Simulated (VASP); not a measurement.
A VASP 6.6.1 single-point calculation on CuCl

INCAR

```
NBANDS = 16
EDIFF = 1E-7
LWAVE = .FALSE.
LREAL = .FALSE.
NELM = 57
MAGMOM = -1 -1
ISMEAR = -1
ISPIN = 2
LASPH = .TRUE.
SIGMA = 0.02
PREC = Accurate
ENCUT = 520
LCHARG = .FALSE.
IBRION = -1
GGA = PE
ISIF = 2
NSW = 0
```

KPOINTS

```
KPOINTS created by Atomic Simulation Environment
0
Gamma
8 8 8
0 0 0
```

POSCAR

```
Cu Cl
 1.0000000000000000
    -0.0000000000000000    2.6787561796253239    2.6787561796253239
     2.6787561796253239   -0.0000000000000000    2.6787561796253239
     2.6787561796253239    2.6787561796253239   -0.0000000000000000
 Cu  Cl
   1   1
Cartesian
 -0.0000000000000000  0.0000000000000000 -0.0000000000000000
  1.3393780898126619  1.3393780898126619  1.3393780898126619
```

The recommended PBE PAW datasets give the neutral cell 18 valence electrons.

Command

```
mpirun -np 1 vasp_std
```

Question: Predict the outcome of this run.

Answer: It converged. Results: pressure 2.1 GPa; magnetic moment of the cell 0.00 μB.

OSZICAR

```
N       E                     dE             d eps       ncg     rms          rms(c)
DAV:   1     0.114586542742E+03    0.11459E+03   -0.84403E+03  1904   0.139E+03
DAV:   2     0.295892328637E+01   -0.11163E+03   -0.10131E+03  2032   0.264E+02
DAV:   3    -0.591635771478E+01   -0.88753E+01   -0.87438E+01  2400   0.777E+01
DAV:   4    -0.612929633711E+01   -0.21294E+00   -0.21276E+00  2240   0.116E+01
DAV:   5    -0.613712040869E+01   -0.78241E-02   -0.78233E-02  2608   0.244E+00    0.941E+00
DAV:   6    -0.639575119624E+01   -0.25863E+00   -0.17122E+00  2224   0.345E+01    0.393E+00
DAV:   7    -0.633443774442E+01    0.61313E-01   -0.56112E-01  2208   0.202E+01    0.187E+00
DAV:   8    -0.633145482416E+01    0.29829E-02   -0.13602E-02  3000   0.182E+00    0.917E-01
DAV:   9    -0.633228425448E+01   -0.82943E-03   -0.26038E-03  2352   0.521E-01    0.204E-01
DAV:  10    -0.633240044577E+01   -0.11619E-03   -0.33964E-04  2624   0.285E-01    0.619E-02
DAV:  11    -0.633243273090E+01   -0.32285E-04   -0.38668E-05  2672   0.712E-02    0.299E-02
DAV:  12    -0.633245553149E+01   -0.22801E-04   -0.23184E-05  2448   0.959E-02    0.133E-02
DAV:  13    -0.633246344964E+01   -0.79181E-05   -0.12286E-05  2136   0.376E-02    0.626E-03
DAV:  14    -0.633246381980E+01   -0.37016E-06   -0.66824E-07  2864   0.101E-02    0.245E-03
DAV:  15    -0.633246385301E+01   -0.33208E-07   -0.39958E-08  1760   0.255E-03
   1 F= -.63324639E+01 E0= -.63324639E+01  d E =-.134017E-08  mag=    -0.0000
```

On sound settings PBE gives a gap of 0.60 eV on its mesh and a pressure of 2.1 GPa for the intended cell.

Time and hardware: the VASP run behind this (2 atoms in its input) needed 34 s (wall time) on one MPI rank of Intel Xeon Platinum 8488C. The host was shared, so the time is rough.
